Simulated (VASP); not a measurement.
**GaSb in VASP: a PBEsol single point**

GaSb (rocksalt), strained and with displaced atoms is computed at one geometry. Runs: PBEsol. The results are then set beside those of the unnamed code for the same cell. This is a trial cell built on a prototype, not taken from a measured structure, and it needn't be the compound's ground state.

Program: VASP 6.6.1. PAW datasets, plane waves. Values at 0 K without nuclear motion; spin polarisation is off, and the phase may be a hypothetical one.

## Step 1: The cell

The symmetry is P1 (No. 1, triclinic); conventional cell a = 3.999 Å, b = 4.033 Å, c = 4.093 Å, α = 61.7°, β = 61.1°, γ = 60.7°, 23.95 Å³ an atom. Around Ga lie 6 Sb at 2.71–3.05 Å; around Sb lie 6 Ga at 2.71–3.05 Å.

Structure file:

```cif
data_structure
_symmetry_space_group_name_H-M 'P 1'
_symmetry_Int_Tables_number 1
_cell_length_a 4.0933
_cell_length_b 3.9986
_cell_length_c 4.0329
_cell_angle_alpha 60.690
_cell_angle_beta 61.736
_cell_angle_gamma 61.106
_cell_volume 47.90
loop_
_atom_site_label
_atom_site_type_symbol
_atom_site_fract_x
_atom_site_fract_y
_atom_site_fract_z
_atom_site_occupancy
Ga1 Ga 0.00790 0.02080 0.99610 1
Sb1 Sb 0.52310 0.47030 0.54010 1
```

## Step 2: Single point with PBEsol

INCAR

```
ENCUT = 520.000000
SIGMA = 0.020000
EDIFF = 1.00e-07
GGA = PS
PREC = Accurate
IBRION = -1
ISIF = 2
ISMEAR = -1
NBANDS = 16
NELM = 120
NSW = 0
LASPH = .TRUE.
LCHARG = .TRUE.
LELF = .TRUE.
LWAVE = .FALSE.
LREAL = .FALSE.
```

KPOINTS

```
KPOINTS created by Atomic Simulation Environment
0
Gamma
6 6 6
0 0 0
```

POSCAR

```
Ga Sb
 1.0000000000000000
    -0.0890000000000000    2.8860000000000001    2.9014000000000002
     2.8260999999999998   -0.0163000000000000    2.8287000000000000
     2.8578999999999999    2.8451000000000000   -0.0481000000000000
 Ga  Sb
   1   1
Cartesian
  2.9048339699999999  2.8564644700000001  0.0338456100000000
  2.8261107200000000  3.0386392200000003  2.8220811400000003
```

Potentials: the recommended PBE PAW datasets, 18 valence electrons in the neutral cell.

Started as:

```console
$ mpirun -np 1 vasp_std
```

Standard output, without the iteration lines:

```text
POSCAR found type information on POSCAR GaSb
 POSCAR found :  2 types and       2 ions
 -----------------------------------------------------------------------------
|                                                                             |
|                                                                             |
|     You enforced a specific xc type in the INCAR file but a different       |
|     I HOPE YOU KNOW WHAT YOU ARE DOING!                                     |
|                                                                             |
 -----------------------------------------------------------------------------

 LDA part: xc-table for (Slater+PW92), standard interpolation
 POSCAR, INCAR and KPOINTS ok, starting setup
 FFT: planning ... GRIDC
 FFT: planning ... GRID_SOFT
 FFT: planning ... GRID
 WAVECAR not read
 entering main loop
```

OSZICAR:

```text
N       E                     dE             d eps       ncg     rms          rms(c)
DAV:   1     0.804640182768E+02    0.80464E+02   -0.85415E+03  3656   0.150E+03
DAV:   2    -0.173256393184E+01   -0.82197E+02   -0.79129E+02  4280   0.310E+02
DAV:   3    -0.772892121061E+01   -0.59964E+01   -0.59726E+01  4384   0.634E+01
DAV:   4    -0.782601341570E+01   -0.97092E-01   -0.97072E-01  4384   0.892E+00
DAV:   5    -0.782823971254E+01   -0.22263E-02   -0.22262E-02  4512   0.123E+00    0.246E+00
DAV:   6    -0.778950683642E+01    0.38733E-01   -0.78391E-02  4704   0.487E+00    0.137E+00
DAV:   7    -0.778398450225E+01    0.55223E-02   -0.13921E-02  5632   0.134E+00    0.396E-01
DAV:   8    -0.778342236311E+01    0.56214E-03   -0.21130E-03  4664   0.588E-01    0.311E-02
DAV:   9    -0.778341278893E+01    0.95742E-05   -0.13282E-04  4744   0.143E-01    0.180E-02
DAV:  10    -0.778341261851E+01    0.17041E-06   -0.21189E-05  4584   0.459E-02    0.385E-03
DAV:  11    -0.778341247083E+01    0.14768E-06   -0.22762E-06  4176   0.111E-02    0.299E-03
DAV:  12    -0.778341214006E+01    0.33077E-06   -0.24042E-07  4704   0.551E-03    0.705E-04
DAV:  13    -0.778341216136E+01   -0.21298E-07   -0.12501E-08  2472   0.103E-03
   1 F= -.77834122E+01 E0= -.77823314E+01  d E =-.216147E-02
```

From OUTCAR:

```text
k-points           NKPTS =    112   k-points in BZ     NKDIM =    112   number of bands    NBANDS=     16

   NELECT =      18.0000    total number of electrons

   dimension x,y,z NGX =    30 NGY =   30 NGZ =   30
   dimension x,y,z NGXF=    60 NGYF=   60 NGZF=   60

  energy-cutoff  :      520.00
  volume of cell :       47.90
      direct lattice vectors                 reciprocal lattice vectors
    -0.089000000  2.886000000  2.901400000    -0.167987350  0.171597263  0.168821750
     2.826100000 -0.016300000  2.828700000     0.175219405 -0.173007458  0.177464000
     2.857900000  2.845100000 -0.048100000     0.171406125  0.176426234 -0.170231945

 k-points in reciprocal lattice and weights: KPOINTS created by Atomic Simulation Env
   0.00000000  0.00000000  0.00000000       0.005
   0.16666667  0.00000000  0.00000000       0.009
   0.33333333  0.00000000  0.00000000       0.009
   0.50000000  0.00000000  0.00000000       0.005
   0.00000000  0.16666667 -0.00000000       0.009
   0.16666667  0.16666667  0.00000000       0.009
   0.33333333  0.16666667  0.00000000       0.009
   0.50000000  0.16666667  0.00000000       0.009
[... 104 more k-points ...]

 E-fermi :   6.5128

 k-point     1 :       0.0000    0.0000    0.0000
  band No.  band energies     occupation
      1      -8.4989      2.00000
      2      -8.4906      2.00000
      3      -8.4748      2.00000
      4      -8.4713      2.00000
      5      -8.4649      2.00000
      6      -5.5648      2.00000
      7       6.1288      2.00000
      8       6.1886      2.00000
      9       6.5536      0.23061
     10       6.8631      0.00000
     11      11.8151      0.00000
     12      11.9302      0.00000
     13      12.6708      0.00000
     14      12.7010      0.00000
     15      13.1939      0.00000
     16      13.4174      0.00000

 k-point     2 :       0.1667    0.0000    0.0000
  band No.  band energies     occupation
      1      -8.5048      2.00000
      2      -8.4953      2.00000
      3      -8.4710      2.00000
      4      -8.4679      2.00000
      5      -8.4644      2.00000
      6      -5.2287      2.00000
      7       3.1887      2.00000
      8       6.5313      0.56883
      9       6.8242      0.00000
     10       8.3144      0.00000
     11      11.0410      0.00000
     12      11.2287      0.00000
     13      11.5981      0.00000
     14      12.5865      0.00000
     15      13.4222      0.00000
     16      13.6903      0.00000

 k-point     3 :       0.3333    0.0000    0.0000
  band No.  band energies     occupation
      1      -8.5164      2.00000
      2      -8.5045      2.00000
      3      -8.4658      2.00000
      4      -8.4636      2.00000
      5      -8.4596      2.00000
      6      -4.2673      2.00000
      7       0.4060      2.00000
      8       6.6533      0.00178
      9       6.8594      0.00000
     10       8.8918      0.00000
     11       9.5820      0.00000
     12       9.6979      0.00000
     13      10.3161      0.00000
     14      14.5177      0.00000
     15      15.1947      0.00000
     16      15.4984      0.00000

 k-point     4 :       0.5000    0.0000    0.0000
  band No.  band energies     occupation
      1      -8.5220      2.00000
      2      -8.5091      2.00000
      3      -8.4663      2.00000
      4      -8.4600      2.00000
      5      -8.4561      2.00000
      6      -3.3030      2.00000
      7      -1.1937      2.00000
      8       6.8018      0.00000
      9       6.9576      0.00000
     10       8.8661      0.00000
     11       8.9499      0.00000
     12       9.2948      0.00000
     13       9.5832      0.00000
     14      17.2045      0.00000
     15      17.4294      0.00000
     16      17.8658      0.00000

 k-point     5 :       0.0000    0.1667   -0.0000
  band No.  band energies     occupation
      1      -8.5021      2.00000
      2      -8.4950      2.00000
      3      -8.4756      2.00000
      4      -8.4688      2.00000
      5      -8.4619      2.00000
      6      -5.2080      2.00000
      7       3.5600      2.00000
      8       6.2338      2.00000
      9       6.5844      0.05433
     10       8.2091      0.00000
     11      10.8748      0.00000
     12      11.0458      0.00000
     13      11.3907      0.00000
     14      12.7912      0.00000
     15      13.1607      0.00000
     16      13.6792      0.00000

 k-point     6 :       0.1667    0.1667    0.0000
  band No.  band energies     occupation
      1      -8.5100      2.00000
      2      -8.4923      2.00000
      3      -8.4767      2.00000
      4      -8.4660      2.00000
      5      -8.4609      2.00000
      6      -5.0959      2.00000
      7       3.7854      2.00000
      8       5.4656      2.00000
      9       5.7801      2.00000
     10       8.2957      0.00000
     11      10.2490      0.00000
     12      10.9293      0.00000
     13      12.9750      0.00000
     14      13.1020      0.00000
     15      14.3338      0.00000
     16      14.6632      0.00000

 k-point     7 :       0.3333    0.1667    0.0000
  band No.  band energies     occupation
      1      -8.5253      2.00000
      2      -8.4974      2.00000
      3      -8.4744      2.00000
      4      -8.4590      2.00000
      5      -8.4576      2.00000
      6      -4.3371      2.00000
      7       1.4704      2.00000
      8       5.3245      2.00000
      9       5.6727      2.00000
     10       6.7671      0.00001
     11      11.1759      0.00000
     12      11.8527      0.00000
     13      12.1894      0.00000
     14      12.7876      0.00000
     15      16.0420      0.00000
     16      16.4343      0.00000

 k-point     8 :       0.5000    0.1667    0.0000
  band No.  band energies     occupation
      1      -8.5305      2.00000
      2      -8.5064      2.00000
      3      -8.4682      2.00000
      4      -8.4597      2.00000
      5      -8.4543      2.00000
      6      -3.2053      2.00000
      7      -0.6262      2.00000
      8       4.7380      2.00000
      9       5.6895      2.00000
     10       6.9564      0.00000
     11      10.7325      0.00000
     12      11.3412      0.00000
     13      12.5466      0.00000
     14      13.8604      0.00000
     15      17.1295      0.00000
     16      17.8421      0.00000

[... the tables of k-points 9 to 112 left out ...]

  Total       -0.7442445      0.3019109     -0.5465118     -0.2305239      0.2714734     -0.1838013
  in kB      -24.8920498     10.0977334    -18.2786697     -7.7101169      9.0797169     -6.1474302
  external PRESSURE =     -11.0243287 kB  Pullay stress =       0.0000000 kB

 POSITION                                       TOTAL-FORCE (eV/Angst)
 -----------------------------------------------------------------------------------
      2.90483      2.85646      0.03385        -0.025015      0.336710     -0.091486
      2.82611      3.03864      2.82208         0.025015     -0.336710      0.091486
 -----------------------------------------------------------------------------------
    total drift:                                0.000372     -0.000297      0.000303

  FREE ENERGIE OF THE ION-ELECTRON SYSTEM (eV)
  ---------------------------------------------------
  free  energy   TOTEN  =        -7.7834121614 eV

  energy  without entropy=       -7.7812506906  energy(sigma->0) =       -7.78233143
```

Hardware: 1 MPI rank of Intel Xeon Platinum 8488C, shared host.

With PBEsol the last filled band overlaps the next by 3.31 eV among the points of the k mesh, so there is no gap. The pressure is -1.10 GPa, and the largest force is 0.350 eV/Å, on atom 1 (Ga).

Density in a lattice plane of the grid's cell (edges 4.09 and 4.03 Å, at 0.021 of the third edge), which holds Ga.

Ten even steps from '0' (0.07 e/Å³) to '9' (15.85 e/Å³):
```
887421000000000000000136
565421000000000000000013
233210000000000000000001
011100000000000000000000
000000000000000000000000
000000000000000000000000
000000000000000000000000
000000000000000000000000
000000000000000000000000
000000000000000000000000
000000000000000000000000
000000000000000000000000
000000000000000000000000
000000000000000000000000
000000000000000000000000
000000000000000000000011
210000000000000000001222
532000000000000000001355
864200000000000000001368
996410000000000000001358
```
Columns run along the first of these edges and rows up along the second, over one cell in 24 and 20 even steps from the bottom left corner. Atoms in the plane (fractional): Ga at (0.01, 1.00).

ELF in the same plane.

Ten even steps from ' ' (0.06) to '@' (0.43):
```
....    --**####%%%%**++======**##%%######==..  
      ..--**####%%@@%%##**++****##%%%%%%##**==::
--::::::==**####%%@@@@%%########%%@@@@@@%%####++
**++++++**######%%@@@@@@%%%%%%%%%%@@@@@@@@%%####
**********######%%@@@@@@%%%%@@@@@@@@@@@@@@%%%%##
**************####%%%%%%%%%%@@@@@@@@@@@@%%%%####
**************************##%%@@@@@@@@%%%%##****
======++++++++++++======++**##%%%%@@@@%%##**++==
::::::----========--------==++**##%%%%%%##**==--
::....::::::------::::::::--==++##%%%%%%##**==--
--::......::::::::::::::::::--++**##%%%%%%##++==
==--::......::::::::::::::::--++**##%%%%%%%%##++
**++--::::::::::::::::::::--==++**##%%%%%%%%####
****++==--::::::::::::::::--==++################
********++==--::::::::::::--==********########**
**********++==--::::..::::--==********##****++++
--==********++==--::....::--==******##**++--::::
  ..--**********==--::..::::==******##**==..    
..  ..--****####**==--::::::==++######**==..    
##::  ..==**######**==------==++########++::  ..
```
Columns run along the first of these edges and rows up along the second, over one cell in 24 and 20 even steps from the bottom left corner. Atoms in the plane (fractional): Ga at (0.01, 1.00).

Both are smooth fields of the valence electrons: close to the nuclei they are not physical.

Outside the cores ELF peaks at 0.85 in the shell around Sb, 0.8 Å from Sb; 0.83 on the Sb–Ga line, 1.0 Å from Sb.

## Step 3: What came out

| level | gap (eV) | pressure (GPa) | largest force (eV/Å) | unnamed code: gap (eV) | unnamed code: pressure (GPa) | unnamed code: force (eV/Å) |
| --- | --- | --- | --- | --- | --- | --- |
| PBEsol | -3.31* | -1.10 | 0.350 | -3.30 | -1.20 | 0.342 |

A negative gap is an overlap of bands. A star marks a gap among the mesh's points alone.

What this shows: No gap over 0.02 eV opens. Spin-orbit coupling is left out, though the cell holds Sb (Z = 51); in an element this heavy it can shift bands and gaps by tenths of an eV. Forces up to 0.35 eV/Å (PBEsol) show atoms off their equilibrium places at that level. Datasets and cutoffs are each program's own. VASP's cell holds 18 valence electrons and the unnamed code's 28.

The PBEsol single point behind this (2 atoms in its input) needed 54 s of wall time on one MPI rank of Intel Xeon Platinum 8488C. The machine was shared with other jobs.
